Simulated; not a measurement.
All numbers below come from DFT PBE, scalar-relativistic, plane waves, PAW. Settings: cutoff 420 eV, Γ-centred meshes spaced at most about 0.3 Å⁻¹, and about 0.25 Å⁻¹ or finer for metals (2π included), Gaussian smearing. No spin polarisation.

All energies are static (0 K, no zero-point motion).

Question: Which of these relaxed structures of InGa3O3 is the lowest in energy?
A.

```
In Ga O
1.0
     3.08128    0.00000    0.00000
    -1.54064    2.66846    0.00000
     0.00000    0.00000   14.33930
In Ga O
1 3 3
Cartesian
  0.0000 1.7790 11.4214
  0.0000 1.7790 4.1217
  0.0000 0.0000 8.6360
  1.5406 0.8895 1.0499
  0.0000 0.0000 4.7814
  0.0000 1.7790 2.2875
  0.0000 0.0000 0.2524
```

B.

```
In Ga O
1.0
     3.85744    2.22709    2.26885
    -3.85744    2.22709    2.26885
     0.00000   -4.45419    2.26885
In Ga O
1 3 3
Direct
  0.82530 0.82530 0.82530
  0.50550 0.50550 0.04972
  0.04972 0.50550 0.50550
  0.50550 0.04972 0.50550
  0.26507 0.26507 0.67284
  0.67284 0.26507 0.26507
  0.26507 0.67284 0.26507
```

Answer: A. The other, B, lies 94 meV/atom higher. Forms: A P3m1; B R3m. Counting O atoms around Ga and In (those within 1.25 times the shortest such distance or 1.15 times the sum of covalent radii; a plus sign parts nearer from farther groups; the shortest distance is added where it is long for a bond; a slash parts the counts of unlike sites): A has In 3 from 3.6 Å, Ga 1 from 3.9 Å/4/3+3; B has In 3+3 from 3.1 Å, Ga 3. Both come from invented guesses.

Weakly bound directions are ill-defined at this level, which has no dispersion term (P3m1), and this can change margins and order among such cells. Cells relaxed within their symmetry can be saddle points. Some structure types and database cells were kept out of the candidates from the start, so a known form may be missing.
